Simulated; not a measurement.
A relaxed cell of V2MoSe6 is given with its symmetry left out. The cell was found from a structure generator's guess, not taken from experiment.

Computed with an electronic-structure code, DFT PBE, scalar-relativistic, plane waves, PAW. Cutoff 420 eV, Γ-centred mesh, Gaussian smearing, collinear spin.

```
CELL_PARAMETERS angstrom
3.32923 0.00000 0.00000
-1.66461 2.88320 0.00000
0.00000 0.00000 21.27528
ATOMIC_POSITIONS crystal
V 0.00000 0.00000 0.33488
V 0.00000 0.00000 0.66512
Mo 0.00000 0.00000 0.00000
Se 0.33333 0.66667 0.07979
Se 0.33333 0.66667 0.40919
Se 0.33333 0.66667 0.73946
Se 0.66667 0.33333 0.26054
Se 0.66667 0.33333 0.59081
Se 0.66667 0.33333 0.92021
```

The zero of energy is the elements' standard structures at the same level; no fitted shifts are applied.

Question: What space group does it have?

Answer: P-3m1 (No. 164). Conventional cell: a = 3.329 Å, c = 21.275 Å. Around V lie 6 Se at 2.49 Å; Mo has 6 Se at 2.56 Å; Se on its first site is surrounded by 3 Mo at 2.56 Å; Se on its second site is surrounded by 3 V at 2.49 Å; 1 more site not described.

Question: What is its formation energy per atom?

Answer: −0.61 eV/atom.

Question: Is it a metal?

Answer: Yes, bands cross the Fermi level on the 12×12×2 mesh.

Question: Which magnetic moments does it keep?

Answer: 0.14 μB per atom net, the space between the atoms included; by site: V 0.6 (×2) μB.

The last run used collinear spin, a 12×12×2 mesh (in the run's order of axes) for its 9-atom cell and Gaussian smearing of 0.10 eV. Weakly bound directions are ill-defined at this level, which has no dispersion term. No Hubbard U is applied to the 3d shell of V. The reference form of Se is held partly by dispersion forces, which this level lacks. The magnetic state reached may not be the lowest. A structure relaxed within its symmetry needn't be a true minimum. Another cell of V2MoSe6 relaxed alike, in P-6m2, lies 89 meV/atom lower, so this cell isn't the stable form at this level.

Wall-clock times with 9 atoms in the input, where recorded: PBE single point, 2.1 min; PBE cell relaxation (3 runs), 8.2 to 45 min each. They ran on one thread of AMD EPYC 7571 or Arm Neoverse V2. Launch command: `dft run input.yaml --threads 1 --pin off --max-ram 2560MiB --backend cpu --events-out ev --progress --plain --runs-dir out`. The times give a sense of scale, and aren't a controlled comparison. The hosts were shared with other jobs. The program was a development build.
